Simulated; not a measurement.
## TiO2 (Anatase, I4_1/amd): modes against biaxial strain in the (001) plane, that of a and b

Wanted: the shifts of the zone-centre modes of TiO2 (Anatase, I4_1/amd) with strain.

Program: an electronic-structure code. Level of theory: DFT PBEsol, scalar-relativistic, plane waves, PAW; PAW set soft_1. Results are calculated unless marked as measured.

## Step 1: The starting structure

Symmetry: I4_1/amd, No. 141, tetragonal system. Conventional cell: a = 3.784 Å, b = 3.784 Å, c = 9.515 Å, α = 90.00°, β = 90.00°, γ = 90.00°. Nearest to O lie 3 Ti at 1.93 to 1.98 Å. Nearest to Ti lie 6 O at 1.93 to 1.98 Å. Farther neighbours and most contacts between anions are not listed.

## Step 2: Relaxation

Harmonic phonons are second derivatives at a point where the forces vanish, and they are wanted at zero stress, so atoms and cell are relaxed first.

input.yaml

```yaml
crystal:
  lattice:
    - [-1.8921, 1.8921, 4.7573]
    - [1.8921, -1.8921, 4.7573]
    - [1.8921, 1.8921, -4.7573]
  atoms:
    - { symbol: O, position: [0.2081, 0.2081, 0.0] }
    - { symbol: O, position: [0.9581, 0.4581, 0.5] }
    - { symbol: O, position: [0.5419, 0.0419, 0.5] }
    - { symbol: O, position: [0.7919, 0.7919, 0.0] }
    - { symbol: Ti, position: [0.0, 0.0, 0.0] }
    - { symbol: Ti, position: [0.75, 0.25, 0.5] }
kpoints:
  mp_grid: { grid: [10, 10, 10] }
hamiltonian:
  xc: pbesol
  pseudopotentials: { kind: paw, paw: { folder: soft_1 }, xc_functional: pbe }
scf:
  occupations: { method: gaussian, width: 0.02 }
output:
  forces: true
  stress: true
  eigenvalues: true
relax:
  adjacent_minimum: "off"
  f_tol: 0.005
  max_steps: 80
  cell: { stress_tol: 0.05 }
```

The run is started by

```console
dft run input.yaml --threads 4 --pin off --max-ram 16384MiB --backend cpu --events-out ev --progress --plain --runs-dir out
```

Numbers of over 12 decimals in the logs are rounded to 6 here.

Output:

```text
basis.fft_grid_basis auto: the FFT boxes are laid along the combinations [[1, 0, 1], [0, 1, 1], [0, 0, 1]] of the cell's own vectors, 3.784, 3.784 and 5.458 Å long. The dense box has 27×27×40 points. Along the cell's own vectors, as sized, it would have 40×40×40, 2.19 times as many. Of the 16 symmetry operations that the crystal satisfies within crystal.symmetry.tolerance (time reversal apart; of a slab, those that k [...]
Engine: dft, aarch64-unknown-linux-gnu
Pseudopotentials: kind: paw
Pseudopotential: O, paw, valence charge 6, recommended cutoff 420 eV (normal), soft_1/O.paw
Pseudopotential: Ti, paw, valence charge 12, recommended cutoff 420 eV (normal), soft_1/Ti.paw
Functional definition: PBEsol
  exchange = pbesol_x
  correlation = pbesol_c
Crystal: 6 atoms, lattice volume = 68.125 Å³
Basis set: ecut = 420 eV, 1315 PW (Γ), FFT grids on a1+a3, a2+a3, a3, exchange–correlation on 54×54×80 points (8 copies of the dense FFT grid, shifted against one another)
Bands: 30, of which v1, the nominal top of the filled ones, is band 24 counted from 1 (23 counted from 0)
Symmetry: 16 space group operations
Space group: I41/amd (ITA 141), of the structure as read, at distance tolerance 4.1e-5 Å
k-points: 102 of 1000
Non-local potential: O, projectors of the file, l = 0: 2, l = 1: 2, l = 2: 1
Non-local potential: Ti, projectors of the file, l = 0: 3, l = 1: 2, l = 2: 3, l = 3: 1
PAW form: soft (Blöchl's): semilocal exchange-correlation on the pseudo side does not see the compensation charge
PAW frozen core: O, regenerated for the run's functional, and the local potential with it (the file was generated under x = pbe(κ = 0.804, μ = 0.219515), c = pbe(β = 0.066725))
PAW frozen core: Ti, regenerated for the run's functional, and the local potential with it (the file was generated under x = pbe(κ = 0.804, μ = 0.219515), c = pbe(β = 0.066725))
PAW one-centre angular grid: O, 110 points (default); XC on 64 Gauss nodes
PAW one-centre angular grid: Ti, 590 points (default); XC on 64 Gauss nodes
Initial density: superposition of atomic densities (chi_scale 0.1, normalization cell, long waves kept (reshape's long-wave potential 0.00 eV rms))
Initial wavefunctions: pseudopotential atomic-orbital guess
Functional: x = pbesol(κ = 0.804, μ = 0.123457), c = pbesol(β = 0.046)
SCF iter   1: F=—  HF=-7200.076479 eV  |F-HF|=—  |Δ(HF+E_count)|=         —  Δρ=5.37e-2  dr2=2.12e0  ethr=3.10e-3  ⟨swp⟩=5.5  Hψ=11030  notcnv=0
preconditioner: auto → none  [insulator: Δε(μ)=2.176 eV  Ē_g=9.753 eV  σ=0.020 eV  W_gap=1.00  n_scr=14 (ndim 8)  ℏωp=25.4 eV  f_vac=0.000  D(μ)=0.00/eV (n_scr^D=0)  ε∞_Penn≈7.8]
SCF iter   2: F=—  HF=-7199.696331 eV  |F-HF|=—  |Δ(HF+E_count)|=   3.80e-1  Δρ=2.46e-2  dr2=2.20e-1  ethr=3.10e-3  ⟨swp⟩=2.0  Hψ=5717  notcnv=0  defer=168
SCF iter   3: F=—  HF=-7199.743570 eV  |F-HF|=—  |Δ(HF+E_count)|=   4.72e-2  Δρ=6.80e-3  dr2=2.69e-2  ethr=4.58e-4  ⟨swp⟩=3.0  Hψ=4966  notcnv=0  defer=168
SCF iter   4: F=—  HF=-7199.750694 eV  |F-HF|=—  |Δ(HF+E_count)|=   7.12e-3  Δρ=7.75e-4  dr2=2.07e-4  ethr=5.61e-5  ⟨swp⟩=2.0  Hψ=4865  notcnv=0  defer=168
SCF iter   5: F=—  HF=-7199.750806 eV  |F-HF|=—  |Δ(HF+E_count)|=   1.12e-4  Δρ=1.28e-4  dr2=5.66e-6  ethr=4.31e-7  ⟨swp⟩=2.7  Hψ=5568  notcnv=0  defer=168
SCF iter   6: F=—  HF=-7199.750752 eV  |F-HF|=—  |Δ(HF+E_count)|=   5.34e-5  Δρ=2.04e-5  dr2=1.48e-7  ethr=1.18e-8  ⟨swp⟩=2.1  Hψ=4503  notcnv=0  defer=168
SCF iter   7: F=-7199.750753 eV  HF=-7199.750753 eV  |F-HF|=1.51e-9  |Δ(HF+E_count)|=   1.06e-7  Δρ=2.04e-6  dr2=1.60e-9  ethr=2.08e-10  ⟨swp⟩=9.0  Hψ=11942  notcnv=0
SCF 1 converged in 7 iterations: F = -7199.750753 eV  dr2 = 1.60e-9
  greatest PAW one-centre occupation: 0.998 electrons in one spin orbital (limit 2), on the Ti atom at site 5 (counted from 0), in its partial waves of l = 0
relax step   1: F+E_penalty+E_count = -7199.75075255 eV  Δ(F+E_penalty+E_count) = +0.000e0 eV  max|allowed force component| = 1.024e-2 eV/Å  Δτ_max = 0.0000 Å  P = -1.009 GPa  Ω = 68.125 Å³  (7 SCF iters, dr2 threshold 1.00e-7 eV, accepted)
Crystal: 6 atoms, lattice volume = 67.935 Å³
Initial density: handed on by an earlier stage of this run
Initial wavefunctions: those handed on with the density
iter 1 solved again at ethr=5.12e-7 eV; its pass at ethr=3.10e-3 eV (dr2=2.46e-4 eV) is discarded
SCF iter   1: F=—  HF=-7199.752588 eV  |F-HF|=—  |Δ(HF+E_count)|=         —  Δρ=6.47e-4  dr2=2.20e-4  ethr=5.12e-7  ⟨swp⟩=2.0  Hψ=16910  notcnv=0
preconditioner: auto → none  [insulator: Δε(μ)=2.107 eV  Ē_g=9.658 eV  σ=0.020 eV  W_gap=1.00  n_scr=14 (ndim 8)  ℏωp=25.5 eV  f_vac=0.096  D(μ)=0.00/eV (n_scr^D=0)  ε∞_Penn≈8.0]
SCF iter   2: F=—  HF=-7199.752510 eV  |F-HF|=—  |Δ(HF+E_count)|=   7.83e-5  Δρ=5.65e-4  dr2=2.08e-4  ethr=4.58e-7  ⟨swp⟩=2.0  Hψ=4692  notcnv=0
SCF iter   3: F=—  HF=-7199.752478 eV  |F-HF|=—  |Δ(HF+E_count)|=   3.22e-5  Δρ=2.00e-4  dr2=2.44e-5  ethr=4.33e-7  ⟨swp⟩=2.0  Hψ=4204  notcnv=0
SCF iter   4: F=—  HF=-7199.752475 eV  |F-HF|=—  |Δ(HF+E_count)|=   2.90e-6  Δρ=5.52e-5  dr2=1.48e-6  ethr=5.09e-8  ⟨swp⟩=2.1  Hψ=4008  notcnv=0
SCF iter   5: F=-7199.752475 eV  HF=-7199.752475 eV  |F-HF|=2.45e-8  |Δ(HF+E_count)|=   3.79e-7  Δρ=9.27e-6  dr2=2.83e-8  ethr=1.25e-9  ⟨swp⟩=5.0  Hψ=11892  notcnv=0
SCF 2 converged in 5 iterations: F = -7199.752475 eV  dr2 = 2.83e-8
relax step   2: F+E_penalty+E_count = -7199.75247512 eV  Δ(F+E_penalty+E_count) = -1.723e-3 eV  max|allowed force component| = 4.779e-3 eV/Å  Δτ_max = 0.0014 Å  P = -0.317 GPa  Ω = 67.935 Å³  energy of the carried Pulay correction = +5.050e-4 eV  (5 SCF iters, dr2 threshold 6.00e-7 eV, accepted)
Crystal: 6 atoms, lattice volume = 67.833 Å³
iter 1 solved again at ethr=2.51e-7 eV; its pass at ethr=3.10e-3 eV (dr2=1.21e-4 eV) is discarded
SCF iter   1: F=—  HF=-7199.753302 eV  |F-HF|=—  |Δ(HF+E_count)|=         —  Δρ=5.44e-4  dr2=1.29e-4  ethr=2.51e-7  ⟨swp⟩=2.6  Hψ=17635  notcnv=0
preconditioner: auto → none  [insulator: Δε(μ)=2.118 eV  Ē_g=9.672 eV  σ=0.020 eV  W_gap=1.00  n_scr=14 (ndim 8)  ℏωp=25.5 eV  f_vac=0.096  D(μ)=0.00/eV (n_scr^D=0)  ε∞_Penn≈8.0]
SCF iter   2: F=—  HF=-7199.753224 eV  |F-HF|=—  |Δ(HF+E_count)|=   7.75e-5  Δρ=3.92e-4  dr2=9.43e-5  ethr=2.51e-7  ⟨swp⟩=2.0  Hψ=4692  notcnv=0
SCF iter   3: F=—  HF=-7199.753213 eV  |F-HF|=—  |Δ(HF+E_count)|=   1.07e-5  Δρ=2.22e-4  dr2=2.87e-5  ethr=1.97e-7  ⟨swp⟩=2.0  Hψ=4580  notcnv=0
SCF iter   4: F=—  HF=-7199.753210 eV  |F-HF|=—  |Δ(HF+E_count)|=   3.62e-6  Δρ=9.43e-5  dr2=4.58e-6  ethr=5.97e-8  ⟨swp⟩=2.0  Hψ=3505  notcnv=0
SCF iter   5: F=-7199.753209 eV  HF=-7199.753209 eV  |F-HF|=9.32e-8  |Δ(HF+E_count)|=   3.53e-7  Δρ=2.05e-5  dr2=2.02e-7  ethr=1.25e-9  ⟨swp⟩=2.9  Hψ=11480  notcnv=0
SCF 3 converged in 5 iterations: F = -7199.753209 eV  dr2 = 2.02e-7
relax step   3: F+E_penalty+E_count = -7199.75320923 eV  Δ(F+E_penalty+E_count) = -7.341e-4 eV  max|allowed force component| = 5.702e-3 eV/Å  Δτ_max = 0.0020 Å  P = +0.108 GPa  Ω = 67.833 Å³  energy of the carried Pulay correction = +7.736e-4 eV  (5 SCF iters, dr2 threshold 6.00e-7 eV, accepted)
[...]
relax step   4: F+E_penalty+E_count = -7199.75324127 eV  Δ(F+E_penalty+E_count) = -3.204e-5 eV  max|allowed force component| = 1.004e-3 eV/Å  Δτ_max = 0.0013 Å  P = +0.091 GPa  Ω = 67.856 Å³  energy of the carried Pulay correction = +7.140e-4 eV  (4 SCF iters, dr2 threshold 2.39e-7 eV, accepted)
[...]
relax step   5: F+E_penalty+E_count = -7199.75315720 eV  Δ(F+E_penalty+E_count) = +8.407e-5 eV  max|allowed force component| = 3.641e-5 eV/Å  Δτ_max = 0.0008 Å  P = -0.001 GPa  Ω = 67.895 Å³  energy of the carried Pulay correction = +6.110e-4 eV  (5 SCF iters, dr2 threshold 4.92e-8 eV, accepted)
Initial wavefunctions: pseudopotential atomic-orbital guess (no wavefunctions were taken with the density)
iter 1 solved again at ethr=8.42e-8 eV; its pass at ethr=3.10e-3 eV (dr2=4.04e-5 eV) is discarded
SCF iter   1: F=—  HF=-7199.752681 eV  |F-HF|=—  |Δ(HF+E_count)|=         —  Δρ=6.31e-5  dr2=1.86e-7  ethr=8.42e-8  ⟨swp⟩=3.9  Hψ=20087  notcnv=0
preconditioner: auto → none  [insulator: Δε(μ)=2.124 eV  Ē_g=9.670 eV  σ=0.020 eV  W_gap=1.00  n_scr=14 (ndim 8)  ℏωp=25.5 eV  f_vac=0.097  D(μ)=0.00/eV (n_scr^D=0)  ε∞_Penn≈8.0]
SCF iter   2: F=—  HF=-7199.752629 eV  |F-HF|=—  |Δ(HF+E_count)|=   5.27e-5  Δρ=3.13e-5  dr2=6.66e-8  ethr=3.87e-10  ⟨swp⟩=2.0  Hψ=5503  notcnv=0
SCF iter   3: F=—  HF=-7199.752632 eV  |F-HF|=—  |Δ(HF+E_count)|=   3.31e-6  Δρ=1.70e-5  dr2=1.09e-7  ethr=1.39e-10  ⟨swp⟩=2.0  Hψ=4692  notcnv=0
SCF iter   4: F=—  HF=-7199.752632 eV  |F-HF|=—  |Δ(HF+E_count)|=   5.13e-7  Δρ=2.36e-6  dr2=1.31e-9  ethr=1.39e-10  ⟨swp⟩=2.0  Hψ=4592  notcnv=0
SCF iter   5: F=-7199.752633 eV  HF=-7199.752633 eV  |F-HF|=7.26e-10  |Δ(HF+E_count)|=   1.52e-8  Δρ=6.02e-7  dr2=4.99e-11  ethr=1.00e-12  ⟨swp⟩=3.1  Hψ=12348  notcnv=0
SCF 6 converged in 5 iterations: F = -7199.752633 eV  dr2 = 4.99e-11
relax step   6: F+E_penalty+E_count = -7199.75263251 eV  Δ(F+E_penalty+E_count) = +5.247e-4 eV  max|allowed force component| = 5.719e-5 eV/Å  Δτ_max = 0.0000 Å  P = -0.016 GPa  Ω = 67.895 Å³  stress off target by 3.69e-2 GPa  SCF on the basis re-selected at this cell (its energy is not comparable with the rows above)  (5 SCF iters)
basis re-selected at this cell: Δ(F+E_penalty+E_count) = +5.247e-4 eV, ΔP = -0.016 GPa vs the last step (what re-selecting the basis moved, of the pressure what is left beyond the Pulay correction that the steps carried, after the strain that the cell walked since its last selection, with what the two solves' SCF thresholds leave and, on support functions, any second-order correction that the steps lacked; it is no m [...]
SCF converged after 5 iterations
Free energy (F): -7199.752633 eV
Harris-Foulkes:  -7199.752633 eV  (|F-HF|=7.26e-10)
Internal energy: -7199.752633 eV  (E = F + TS)
E sigma→0 (E₀):  -7199.752633 eV
Fermi energy:    8.233306 eV
--- Per-component energies (eV) ---
  E_band       = -459.184522
  E_kinetic    = 1230.543872
  E_local      = -3670.835102  (includes V_loc(G=0)·N_el)
  E_nonlocal   = 327.220289
  E_hartree    = 1410.393509
  E_xc         = -514.597954
  E_vxc        = -654.585994  (∫ρ·V_xc dr)
  E_paw        = -2657.337040  (= ΣΔE_a)
  E_vpaw       = -512.317639  (= ΣTr[D̂ρ^β])
  E_aug_tail   = 0.002904  (compensation charges beyond the density's cutoff)
  E_ewald      = -3325.563032
  E_core_change = 0.419921  (= ΣΔE_core)
  E_smearing   = -0.000000  (= −TS)
  E_closure    = 0.000000  (closes the sum)
  Σ components = -7199.752633   (vs F -7199.752633, Δ=0.00e0)
--- Forces (eV/Å), atoms counted from 1 ---
  atom   1  O      0.00000000    -0.00000000     0.00005719
  atom   2  O      0.00000000     0.00000000     0.00005719
  atom   3  O      0.00000000    -0.00000000    -0.00005719
  atom   4  O      0.00000000     0.00000000    -0.00005719
  atom   5  Ti     0.00000000     0.00000000     0.00000000
  atom   6  Ti     0.00000000    -0.00000000     0.00000000
  max |Σ_I F_I| component: 2.93e-18 eV/Å
--- Stress (GPa, compression-positive) ---
       -0.036858       0.000000       0.000000
        0.000000      -0.036858       0.000000
        0.000000      -0.000000       0.025047
  P = ⅓ Tr σ = -0.0162 GPa (-0.162 kbar)
--- Band table (eV; the first three rows and the last of 102) ---
  k-point 0: bands = [... 20 lower, 6.4135, 6.4135, 6.7142, 6.7142, 9.2951, 10.0452, 11.2441, 11.2441, ... 2 higher]
  k-point 1: bands = [... 20 lower, 6.2042, 6.2225, 6.4366, 6.8454, 9.7366, 10.1084, 10.8196, 11.0522, ... 2 higher]
  k-point 2: bands = [... 20 lower, 5.5990, 6.0255, 6.5792, 6.9463, 10.1488, 10.3777, 10.5380, 10.8596, ... 2 higher]
  k-point 101: bands = [... 20 lower, 5.9172, 5.9172, 7.0748, 7.0748, 9.6567, 9.6567, 11.0000, 11.0000, ... 2 higher]
--- Relaxed structure (5 steps of the walk, 5 accepted, 1 SCFs on fresh bases) ---
  F+E_penalty+E_count = -7199.75263251 eV   max|allowed force component| = 5.719e-5 eV/Å   (the final SCF, on the basis selected at the relaxed cell)
  cell:  # Å, volume = 67.8947 Å³
    - [-1.885216, 1.885216, 4.775884]
    - [1.885216, -1.885216, 4.775884]
    - [1.885216, 1.885216, -4.775884]
  atoms:
    - { symbol: O, position: [0.207519, 0.207519, 0] }
    - { symbol: O, position: [0.957519, 0.457519, 0.5] }
    - { symbol: O, position: [0.542481, 0.042481, 0.500000] }
    - { symbol: O, position: [0.792481, 0.792481, 0] }
    - { symbol: Ti, position: [0, 0, 0] }
    - { symbol: Ti, position: [0.750000, 0.25, 0.5] }
```

Run time: 18 s. Hardware: 4 threads of Arm Neoverse V1, shared host; peak memory 0.5 GiB.

Step by step:

| step | energy less that of the first step (eV) | largest force component (eV/Å) | pressure (GPa) | volume (Å³) |
| --- | --- | --- | --- | --- |
| 1 | 0.0000 | 0.0102 | -1.01 | 68.13 |
| 2 | -0.0017 | 0.0048 | -0.32 | 67.93 |
| 3 | -0.0025 | 0.0057 | 0.11 | 67.83 |
| 4 | -0.0025 | 0.0010 | 0.09 | 67.86 |
| 5 | -0.0024 | 0.0000 | 0.00 | 67.89 |
| 6* | -0.0019 | 0.0001 | -0.02 | 67.89 |

Relaxation steps marked * repeat the geometry before them on a plane-wave basis chosen anew for their cell, so energy and pressure can jump there.

The run keeps the 16 symmetry operations that it works with, so distortions that break them were not tested.

| conventional cell, symmetrised | before | after | change |
| --- | --- | --- | --- |
| a (Å) | 3.784 | 3.770 | -0.4 % |
| b (Å) | 3.784 | 3.770 | -0.4 % |
| c (Å) | 9.515 | 9.552 | +0.4 % |
| volume (Å³/atom) | 11.35 | 11.32 | -0.3 % |

Final coordinates:

```cif
data_structure
_symmetry_space_group_name_H-M 'P 1'
_symmetry_Int_Tables_number 1
_cell_length_a 5.4697
_cell_length_b 5.4697
_cell_length_c 5.4697
_cell_angle_alpha 139.677
_cell_angle_beta 139.677
_cell_angle_gamma 58.344
_cell_volume 67.89
loop_
_atom_site_label
_atom_site_type_symbol
_atom_site_fract_x
_atom_site_fract_y
_atom_site_fract_z
_atom_site_occupancy
O1 O 0.20752 0.20752 0.00000 1
O2 O 0.95752 0.45752 0.50000 1
O3 O 0.54248 0.04248 0.50000 1
O4 O 0.79248 0.79248 0.00000 1
Ti5 Ti 0.00000 0.00000 0.00000 1
Ti6 Ti 0.75000 0.25000 0.50000 1
```

This step gave:

```
pressure          : -0.01622 GPa
gap on the k-mesh : 2.124 eV
volume per atom   : 11.32 Å³
```

In this step the volume went from 11.35 to 11.32 Å³/atom.

## Step 3: Tight relaxation

Phonons need small forces and stress, so the relaxation is finished with tight tolerances on 12×12×12 k points.

input.yaml

```yaml
crystal:
  lattice:
    - [-1.8852158885, 1.8852158885, 4.7758836361]
    - [1.8852158885, -1.8852158885, 4.7758836361]
    - [1.8852158885, 1.8852158885, -4.7758836361]
  atoms:
    - { symbol: O, position: [0.2075189948, 0.2075189948, 0.0] }
    - { symbol: O, position: [0.9575189948, 0.4575189948, 0.5] }
    - { symbol: O, position: [0.5424810052, 0.0424810052, 0.5] }
    - { symbol: O, position: [0.7924810052, 0.7924810052, 0.0] }
    - { symbol: Ti, position: [0.0, 0.0, 0.0] }
    - { symbol: Ti, position: [0.75, 0.25, 0.5] }
kpoints:
  mp_grid: { grid: [12, 12, 12] }
hamiltonian:
  xc: pbesol
  pseudopotentials: { kind: paw, paw: { folder: soft_1 }, xc_functional: pbe }
scf:
  occupations: { method: fixed }
output:
  forces: true
  stress: true
  eigenvalues: true
relax:
  adjacent_minimum: "off"
  f_tol: 0.001
  max_steps: 60
  cell: { stress_tol: 0.01 }
```

Output:

```text
[...]
Crystal: 6 atoms, lattice volume = 67.895 Å³
Basis set: ecut = 420 eV, 1315 PW (Γ), FFT grids on a1+a3, a2+a3, a3, exchange–correlation on 54×54×80 points (8 copies of the dense FFT grid, shifted against one another)
Bands: 30, of which v1, the nominal top of the filled ones, is band 24 counted from 1 (23 counted from 0)
Symmetry: 16 space group operations
[...]
cell:  # Å, volume = 67.8965 Å³
    - [-1.884860, 1.884860, 4.777813]
    - [1.884860, -1.884860, 4.777813]
    - [1.884860, 1.884860, -4.777813]
  atoms:
    - { symbol: O, position: [0.207468, 0.207468, 0] }
    - { symbol: O, position: [0.957468, 0.457468, 0.500000] }
    - { symbol: O, position: [0.542532, 0.042532, 0.5] }
    - { symbol: O, position: [0.792532, 0.792532, 0] }
    - { symbol: Ti, position: [0, 0, 0] }
    - { symbol: Ti, position: [0.75, 0.250000, 0.5] }
[key lines of the parts left out:]
SCF converged after 6 iterations
Free energy (F): -7199.752615 eV
Fermi energy:    7.181369 eV
P = ⅓ Tr σ = 0.0002 GPa (0.002 kbar)
```

The job ended after 28 s (4 threads; peak memory 0.56 GiB).

Little changed from the start: no atom moved by 0.005 Å and no cell edge by 0.1 %.

Numbers from this step:

```yaml
pressure: 1.90e-4 GPa
gap_on_the_k_mesh: 2.115 eV
```

The largest force component left is 0.0087 meV/Å and the pressure is 0.000 GPa, within the tolerances set. The cell now holds 11.32 Å³/atom.

[end of part 1 of 4]

[Logs are printed without paths, hosts, clocks, repeated set-up lines and the standing remarks that a program may print on its own settings, such as how far it seeks lower states.]

[Hosts, paths, dates, database ids (printed as entryN), source tags and the programs' standing remarks are cut or masked in the printed files.]
